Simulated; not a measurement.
## Mo started on a Na site in rocksalt NaF, 64 atoms, charge +2

All numbers come from an electronic-structure code (PAW, plane waves, no spin–orbit coupling) at the single k point (¼, ¼, ¼) without its symmetry partners. The atoms were relaxed with PBEsol in a fixed cell; other functionals are single points on those atoms unless said otherwise. The valence top and gap of the host come from its small cell on a dense mesh, with the band extrema sought between the mesh points, lined up by the mean potential, PBEsol gap 6.20 eV, HSE06 gap 8.50 eV. The charge correction uses an assumed dielectric constant of 5.1.

Cell: a = 9.260 Å, b = 9.260 Å, c = 9.260 Å, α = 90.00°, β = 90.00°, γ = 90.00°.

Nearest atoms after relaxation, from the placed atom (for vacancies from the middle of the vacant sites): F at 2.06 Å, F at 2.06 Å, F at 2.06 Å, F at 2.06 Å, F at 2.06 Å, F at 2.06 Å, Na at 3.38 Å, Na at 3.38 Å.

Chemical potentials μ are those of reference phases of the elements at zero temperature by the same functional (the usual solids, diamond for C, grey Sn, and the molecules H2, N2, O2, F2, Cl2, Br2 and S8).

```
functional  E(defect) − E(host) − Σ nμ + q·E_VBM (eV)  monopole (eV)  alignment (eV)  formation energy at E_F = VBM (eV)  moment (μB)              wall time, shared host
    PBEsol                                      -4.38           1.73            0.38                               -2.27          3.0  6.5 s on NVIDIA GB200 (relaxation)
     HSE06                                      -8.35           1.73            0.42                               -6.20          3.0                18 s on NVIDIA GB200
```

(1) How does the monopole term follow by hand for this cubic cell?

HSE06 one-electron levels near the gap (the ten most localised at most), from the host's valence top, not corrected for the charge's images:

```tsv
level (eV)	spin	filling	atoms sharing it	element of the atom with most weight
0.15	up	1.00	11.4	F
0.15	up	1.00	11.4	F
0.17	up	1.00	10.4	F
0.17	down	1.00	10.4	F
3.29	up	1.00	1.9	Mo
3.29	up	1.00	1.9	Mo
3.29	up	1.00	1.9	Mo
8.00	down	0.00	1.8	Mo
8.00	down	0.00	1.8	Mo
8.00	down	0.00	1.8	Mo
```

All elements are taken at their own reference at once; growth conditions shift these energies, within the limits that competing phases set.

One k point and a cell of this size can leave errors of several tenths of an eV in such numbers.

Results:

(1) q²·α·e²/(4πε₀)/(2εL) with the Madelung constant α = 2.837 and e²/4πε₀ = 14.40 eV·Å: 4 × 2.837 × 14.40 / (2 × 5.1 × 9.260) = 1.73 eV.
